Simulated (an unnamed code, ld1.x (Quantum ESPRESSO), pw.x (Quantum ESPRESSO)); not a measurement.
From atom to crystal: PAW potential for palladium

ld1.x (Quantum ESPRESSO) 7.5 input, shortened:

```
&input
   title='Pd', zed=46., rel=1, dft='PBE', iswitch=3,
   config='[Kr] 4d10 5s0 5p0'
 /
 &inputp
   pseudotype=3, lpaw=.true., tm=.true., lloc=-2, rcloc=1.45,
   nlcc=.true., new_core_ps=.true., rcore=1.50,
   which_augfun='BESSEL', rmatch_augfun=1.40
 /
6
4S  1  0   2.00   0.00  1.25  1.70  0.0
5S  2  0   0.00   0.00  1.25  1.70  0.0
4P  2  1   6.00   0.00  1.55  2.10  0.0
5P  3  1   0.00   0.00  1.55  2.10  0.0
4D  3  2  10.00   0.00  1.60  1.90  0.0
4D  3  2   0.00   0.05  1.60  1.90  0.0
 &test
   configts(1)='4s2 4p6 4d10 5s0 5p0'
 /
```

Atomic tests: configuration tests: test run stopped at test 4 of 7 (negative norm?), 1 before it not solved; lowest eigenvalue of the overlap operator: -0.95 (s channel); it is negative, so in a basis up to 400 Ry S is not positive definite.

Crystal test: bcc Pd in pw.x 7.5, no spin, 15³ k-points, Fermi–Dirac smearing 0.01 Ry, cutoffs 60/480 Ry. The lattice is a test structure that the element need not adopt, and mesh and smearing are coarse.

pw.x input:

```
&control
  calculation='scf', prefix='x', pseudo_dir='./', outdir='./tmp', tstress=.true., disk_io='none'
/
&system
  ibrav=0, nat=1, ntyp=1, ecutwfc=60, ecutrho=480, nbnd=17,
  occupations='smearing', smearing='fd', degauss=0.01
/
&electrons
  conv_thr=1e-09, mixing_beta=0.4, electron_maxstep=70
/
ATOMIC_SPECIES
Pd 1.0 Pd.UPF
CELL_PARAMETERS angstrom
  -1.57112932 1.57112932 1.57112932
  1.57112932 -1.57112932 1.57112932
  1.57112932 1.57112932 -1.57112932
ATOMIC_POSITIONS crystal
Pd 0.0000 0.0000 0.0000
K_POINTS automatic
15 15 15 0 0 0
```

```bash
pw.x < Pd.scf.in > Pd.scf.out
```

Question: How does the run end?

Answer: Failed (cdiaghg: S matrix not positive definite). The atomic test gives a lowest overlap eigenvalue of -0.95 in the s channel. The ghost test of this file was not conclusive. Its overlap operator is not positive definite. Atomic configuration tests: test run stopped at test 4 of 7 (negative norm?), 1 before it not solved. The log shows:

```
Message from routine setup:
     using ibrav=0 with symmetry is DISCOURAGED, use correct ibrav instead
     lattice parameter (alat)  =       5.1425  a.u.
     unit-cell volume          =     104.6869 (a.u.)^3
     number of electrons       =        18.00
     number of Kohn-Sham states=           17
     kinetic-energy cutoff     =      60.0000  Ry
     charge density cutoff     =     480.0000  Ry
     scf convergence threshold =      1.0E-09
     Exchange-correlation= SLA  PW   PBX  PBC
     number of k points=   120  Fermi-Dirac smearing, width (Ry)=  0.0100
     iteration #  1     ecut=    60.00 Ry     beta= 0.40
     Error in routine cdiaghg (67):
     S matrix not positive definite
```
